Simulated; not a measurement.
**Structure search for V3MoSe8**

Computed with DFT PBE, scalar-relativistic, plane waves, PAW. All cells share a 420 eV cutoff and Γ-centred k meshes spaced at most about 0.3 Å⁻¹ (about 0.25 or finer for metals, 2π included). Spin is collinear.

Energies over the elements count from the elements' standard structures at the same level, with no fitted energy shifts.

These are static total energies at zero pressure. The comparison covers the computed candidates alone. For metals, differences of a few meV/atom aren't resolved. No dispersion correction is applied, so the spacing and binding between layers, chains or molecules are poorly described (P3m1, P-6m2, P-3m1 at 22.7 Å³/atom), and this can change margins and order among such cells. Kohn–Sham gaps at this level usually fall short of measured ones. No Hubbard U is applied to the 3d shell of V. The reference form of Se is held partly by dispersion forces, which this level lacks. Another magnetic order may lie lower.

Invented guesses were relaxed alike, and ends that match in structure, energy and magnetic state were merged. ΔE counts from the first row. Coordination counts Se atoms around Mo and V (those within 1.25 times the shortest such distance or 1.15 times the sum of covalent radii, 1.27 where that leaves under three). The ends were matched against large subsets of the Crystallography Open Database and the Materials Project, so a missing match doesn't prove that a structure is unreported.

| # | reached from | type and space group | atoms | Å³/atom | coordination | ΔE (meV/atom) | gap on mesh (eV) | moments | in databases |
| --- | --- | --- | --- | --- | --- | --- | --- | --- | --- |
| 1 | V/Mo ordered on a cell of MoSe2 | P3m1 (No. 156) | 12 | 23.4 | V 6, Mo 6 | 0 | 0.08 | opposed, 0.9 μB | no match |
| 2 | V/Mo ordered on a cell of MoSe2 | P-6m2 (No. 187) | 12 | 23.8 | V 6, Mo 6 | 0 | 0.05 | opposed, 0.9 μB | no match |
| 3 | V and Mo ordered on cadmium iodide sites | P-3m1 (No. 164) | 12 | 22.7 | V 6, Mo 6 | 71 | 0.00 | parallel, 0.6 μB | no match |
| 4 | V and Mo ordered on cadmium iodide sites | P-3m1 (No. 164) | 12 | 22.7 | V 6, Mo 6 | 73 | 0.00 | parallel, 0.4 μB | no match |

The first two are tied within the noise. The first: Space group P3m1 (No. 156), trigonal, a = 3.335 Å, c = 29.215 Å. V on its first site has 6 Se at 2.50 Å; V on its second site is surrounded by 6 Se at 2.50 Å; V on its third site has 6 Se at 2.50 Å; Mo has 6 Se at 2.55 Å; Se on its first site is surrounded by 3 V at 2.50 Å; 7 more sites not described. Its energy over the elements is −0.707 eV/atom. Whether it is stable depends on the other phases of the system, which aren't compared here. An observed structure of this formula, if there is one, may be missing.

```
V Mo Se
1.0
     3.33457    0.00000    0.00000
    -1.66729    2.88782    0.00000
     0.00000    0.00000   29.21457
V Mo Se
3 1 8
Direct
  0.00000 0.00000 0.12618
  0.00000 0.00000 0.62402
  0.66667 0.33333 0.37555
  0.66667 0.33333 0.87426
  0.66667 0.33333 0.18092
  0.66667 0.33333 0.67875
  0.00000 0.00000 0.43029
  0.00000 0.00000 0.93123
  0.66667 0.33333 0.07143
  0.66667 0.33333 0.56929
  0.00000 0.00000 0.32081
  0.00000 0.00000 0.81728
```

The second: Space group P-6m2 (No. 187), hexagonal, a = 3.335 Å, c = 29.611 Å. V on a site of symmetry -6m2 is surrounded by 6 Se at 2.50 Å; around V on a site of symmetry 3m lie 6 Se at 2.50 Å; Mo is surrounded by 6 Se at 2.54 Å; Se on its first site has 3 Mo at 2.54 Å; 3 more sites not described. Counting Se atoms around Mo and V, the first and the second both have V 6, Mo 6. Shaken at random and relaxed again, row 3 came back. Cells without such a test can be saddle points.
